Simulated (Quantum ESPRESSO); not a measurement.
Runs of Quantum ESPRESSO 7.5 on Na3B. It takes space group P4/mmm (No. 123, tetragonal). The conventional cell has a = 4.511 Å, b = 4.511 Å, c = 3.530 Å, α = 90.00°, β = 90.00°, γ = 90.00°. Na (site symmetry 4/mmm) is surrounded by 8 Na at 2.86 Å and 4 B at 3.19 Å. Na (site symmetry mmm) has 8 Na at 2.86 to 3.19 Å and 4 B at 2.86 Å as nearest neighbours. B (site symmetry 4/mmm) is surrounded by 12 Na at 2.86 to 3.19 Å. The cell was built by a generator and needn't be a form met in nature.

```tsv
task	level	potentials or basis	cutoff (eV)	smearing	form of the LDA correlation	rVV10 parameter b	gap on the mesh (eV)	pressure (GPa)
real-space fields	LDA+rVV10	PseudoDojo 0.4.1 SR LDA stringent	1197	methfessel-paxton 0.2 eV	PW92	6.3	none	2.2
single point	PBE+D3M	PseudoDojo 0.4.1 SR PBEsol standard	1197	cold 0.136 eV	-	-	none	(a)
single point	PBE	SSSP 1.3 efficiency PBE	748	fermi-dirac 0.05 eV	-	-	none	5.8
band structure	PBE+D3	PseudoDojo 0.5 SR PBE standard	1197	fermi-dirac 0.1 eV	-	-	none	3.9
```

Alike in all rows: no spin polarisation; cell as given; k mesh 6 × 6 × 8.

Question: Estimate the missing entries.

Answer: (a) -5.1.

Caveats: pairwise dispersion overbinds metals, which lowers pressure and volume (some runs); rVV10's parameter b was fitted to another functional (some runs); the potentials were made for another functional, which shifts forces and pressure (some runs).

A gap of «none» marks a metal or a gap under the smearing width.

Cost: 4 timed runs behind this (inputs of 4 atoms) took 42 to 97 s of wall time each, on one thread of Intel Xeon Platinum 8488C (Sapphire Rapids). Of these: PBE single point, 42 s; PBE+D3 band structure, 97 s. The times give a sense of scale, and aren't a controlled comparison. The hosts were shared with other jobs, which can slow a run.
